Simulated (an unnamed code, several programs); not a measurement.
SrZn2N2 in the CaAl2Si2-type structure, relaxed with r2SCAN in the unnamed code (plane waves, PAW): the symmetry is P-3m1 (No. 164, trigonal); conventional cell a = 3.527 Å, c = 6.224 Å, 13.41 Å³ an atom. Around Sr lie 6 N at 2.67 Å; around Zn lie 4 N at 2.12–2.19 Å; around N lie 4 Zn at 2.12–2.19 Å and 3 Sr at 2.67 Å. The cell was then scaled with its shape and fractional coordinates held, which makes it stiffer than a relaxed compression. The calculation is spin-unpolarised, and the structure need not be a phase that has been made.

```tsv
V (Å³/atom)	E (meV/atom)
12.609	21.10
13.011	4.97
13.414	0.00
14.219	17.07
```

Question: Pass a cubic E = c₀ + c₁u + c₂u² + c₃u³, with u = V − 13.313 Å³, through these points.

Answer: c₀ = 0.28, c₁ = -5.859, c₂ = 30.723, c₃ = -4.1995 (meV and Å³).

Question: Where is the minimum, and what bulk modulus follows?

Answer: dE/du = 0 at u = +0.097, so V₀ = 13.41 Å³. B = V₀ d²E/dV² = 13.41 × (2c₂ + 6c₃u) = 13.41 × 58.995 = 791 meV/Å³, and 1 meV/Å³ is 0.16022 GPa: 127 GPa. A third-order Birch-Murnaghan fit to all five points gives 13.41 Å³ and 126 GPa.

Question: Predict the energy and the pressure at the withheld volume, 13.816 Å³.

Answer: With u = +0.503: E ≈ 4.57 meV and P = −dE/dV ≈ -3.50 GPa. The run gives 4.51 meV and, from its stress, -3.48 GPa.

Cost: 5 of the runs behind this (r2SCAN single point; inputs of 5 atoms) needed 11 to 12 s of wall time each (median 12 s), on 2 threads of Arm Neoverse N1. Launch command: `dft run input.yaml --threads 2 --pin off --max-ram 3686MiB --backend cpu --events-out ev --progress --plain --runs-dir out`. The hosts were shared, so the times are rough. The unnamed code was a development build.
